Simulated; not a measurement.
A MoS2 bilayer, stacking AB was relaxed with 3 functionals, cell and atoms free, the symmetry of the start kept (meshes: PBE-D3(BJ) 12×12×1, r2SCAN+rVV10 12×12×1, PBE-D4 12×12×1). No spin polarisation. The prototype was imposed, so other structures may be more stable.

The PBE-D4 result:
```xyz
6
Lattice="3.1559 0.0000 0.0000 -1.5780 2.7331 0.0000 0.0000 0.0000 43.3800" Properties=species:S:1:pos:R:3 pbc="T T F"
Mo    0.0000    1.8221   10.9738
S     1.5780    0.9110   12.5360
S     1.5780    0.9110    9.4081
Mo    1.5780    0.9110   17.0269
S     0.0000    0.0000   18.5917
S     0.0000    0.0000   15.4636
```
The sheet repeats along a and b alone.

In-plane lattice: a = 3.156 Å, b = 3.156 Å, γ = 120.0°; thickness between the outer nuclei 9.18 Å. Mo has 6 S at 2.40 Å; S has 3 Mo at 2.40 Å.

Problem. How does the cell change with r2SCAN+rVV10?

Solution. a = 3.173 Å; the area differs by +1.1 % from PBE-D4's. Mo has 6 S at 2.40 Å; S has 3 Mo at 2.40 Å (further sites aren't listed).

Problem. How does the cell change with PBE-D3(BJ)?

Solution. a = 3.153 Å; the area differs by -0.2 % from PBE-D4's. Mo is surrounded by 6 S at 2.40 Å; S is surrounded by 3 Mo at 2.40 Å (further sites aren't listed).

Wall time of the runs with 6 atoms in the input: PBE band structure, 6 s; PBE-D4 relaxation, 15 s; PBE-D3(BJ) relaxation, 30 s; r2SCAN+rVV10 relaxation, 93 s. They ran on 4 threads of Intel Xeon 6975P-C (Granite Rapids). The times give a sense of scale, and aren't a controlled comparison. The hosts were shared, and the program was a development build.
